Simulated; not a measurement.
**Nb4Al2F: rattling a relaxed structure**

The structure comes from a generated guess, relaxed at this level; another structure or a mixture of phases may lie lower.

Method: DFT PBE, scalar-relativistic, plane waves, PAW. Settings: cutoff 420 eV, Γ-centred mesh 8×8×6 on the computed 7-atom cell, Gaussian smearing of 0.10 eV; no spin polarisation.

The cell below (7 atoms, space group P2/m (No. 10)) is relaxed within its symmetry.

```
Al Nb F
1.0
     4.58045    0.00000    0.00234
     0.00000    3.57027    0.00000
    -1.93210    0.00000    7.10673
Al Nb F
2 4 1
Direct
  0.50000 0.00000 0.50000
  0.00000 0.50000 0.50000
  0.81718 0.00000 0.19036
  0.39545 0.50000 0.22062
  0.18282 0.00000 0.80964
  0.60455 0.50000 0.77938
  0.00000 0.50000 0.00000
```

For the test it was strained at random (σ = 1.5 % a component), the atoms were moved at random (σ = 0.05 Å), and all was relaxed again on a coarse 6×6×4 mesh (in the run’s order of axes) with 0.20 eV smearing, with no symmetry imposed.

The cell is a metal run without spin; a magnetic state may lie lower.

Problem. What happens?

Solution. It doesn't return. The energy falls by 28 meV/atom on that mesh, the volume changes by 1.6 %, and the end has space group C222 (No. 21) at a loose tolerance. Relaxed again on an 8×8×8 mesh with 0.10 eV smearing, the new structure lies 28 meV/atom below the first (mesh in the axes of the run's cell; the cell below is made exact in the group named). Space group C222 (No. 21), orthorhombic, a = 4.637 Å, b = 13.690 Å, c = 3.719 Å. Al has 4 Nb at 2.71–2.74 Å, 2 Nb at 2.92 Å, 4 Al at 2.94–3.00 Å and 2 Nb at 3.19 Å; Nb is surrounded by 1 F at 2.15 Å, 2 Nb at 2.64–2.77 Å, 2 Al at 2.71–2.74 Å, 1 Al at 2.92 Å, 1 Al at 3.19 Å, 5 Nb at 3.20–3.48 Å and 1 F at 3.45 Å; around F lie 4 Nb at 2.15 Å.

```yaml
crystal:
  lattice:
    - [2.31869, -6.84496, 0.00000]
    - [2.31869, 6.84496, 0.00000]
    - [0.00000, 0.00000, 3.71874]
  atoms:
    - { symbol: Al, position: [0.00000, 0.50000, 0.74344] }
    - { symbol: Al, position: [0.50000, 0.00000, 0.25656] }
    - { symbol: Nb, position: [0.39271, 0.18306, 0.76283] }
    - { symbol: Nb, position: [0.81694, 0.60729, 0.23717] }
    - { symbol: Nb, position: [0.60729, 0.81694, 0.76283] }
    - { symbol: Nb, position: [0.18306, 0.39271, 0.23717] }
    - { symbol: F, position: [0.00000, 0.00000, 0.00000] }
```

Wall times with 7 atoms in the input, where recorded: PBE single point, 5.3 s; PBE cell relaxation (3 runs), 70 s to 3.1 min each. They ran on one thread of AMD EPYC 9R45 (Zen 5). Launch command: `dft run input.yaml --threads 1 --pin off --max-ram 2560MiB --backend cpu --events-out ev --progress --plain --runs-dir out`. The times give a sense of scale, and aren't a controlled comparison. The hosts were shared, and the program was a development build.
